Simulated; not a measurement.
**LiSn₃Te₄: from a trial structure to a relaxed crystal**

Computed with an electronic-structure code, DFT PBE, scalar-relativistic, plane waves, PAW. Cutoff 420 eV, Γ-centred k mesh, Gaussian smearing, no spin polarisation in the final step.

LiSn₃Te₄ was placed on the sites of a reported VCu3S4 cell (P-43m, No. 215), with Li in place of V, Sn in place of Cu, Te in place of S, at a guessed volume.

```
Li Sn Te
1.0
     6.33168    0.00000    0.00000
     0.00000    6.33168    0.00000
     0.00000    0.00000    6.33168
Li Sn Te
1 3 4
Direct
  0.00000 0.00000 0.00000
  0.50000 0.00000 0.00000
  0.00000 0.50000 0.00000
  0.00000 0.00000 0.50000
  0.23500 0.23500 0.23500
  0.23500 0.76500 0.76500
  0.76500 0.76500 0.23500
  0.76500 0.23500 0.76500
```

Steps on the 4×4×4 mesh (8 atoms). 7 of 7 steps are shown, and the free energy counts from the last. Trial steps that were taken back and renewals of the plane-wave basis can be among the rows.

```tsv
step	ΔF (meV/atom)	V (Å³/atom)	P (GPa)	largest force component (eV/Å)
1	563.9	31.73	17.39	1.241
2	138.3	36.60	6.19	0.364
3	27.4	41.91	2.13	0.135
4	7.7	45.24	0.22	0.026
5	1.6	45.24	0.50	0.026
6	0.1	46.23	0.11	0.006
7	0.0	46.23	0.11	0.006
```

A final relaxation ran on a 6×6×6 mesh. The relaxed crystal, P-43m (No. 215):

Space group P-43m (No. 215). a = 7.196 Å, b = 7.196 Å, c = 7.196 Å, α = 90.00°, β = 90.00°, γ = 90.00°
```json
{"atom": "Li", "site": "1a", "symmetry": "-43m", "x": "0.0000", "y": "0.0000", "z": "0.0000"}
{"atom": "Sn", "site": "3d", "symmetry": "-42.m", "x": "0.5000", "y": "0.0000", "z": "0.0000"}
{"atom": "Te", "site": "4e", "symmetry": ".3m", "x": "0.2325", "y": "0.2325", "z": "0.2325"}
```

```
Volume per atom          : 46.57 Å³
Density                  : 3.89 g/cm³
Energy over the elements : -0.21 eV/atom
Gap on the 6×6×6 mesh    : 0 eV (a metal)
```

Energies over the elements count from the elements' standard structures at the same level, with no empirical corrections.

The final run used a 6×6×6 mesh on its 8-atom cell and 0.10 eV smearing. For metals, differences of a few meV/atom aren't resolved. Spin–orbit coupling is left out.

Symmetry constrained the relaxation, so the result can be a saddle point.

Cost: 3 runs of about 5.9 core-minutes in all, on Arm Neoverse V1 (shared hosts).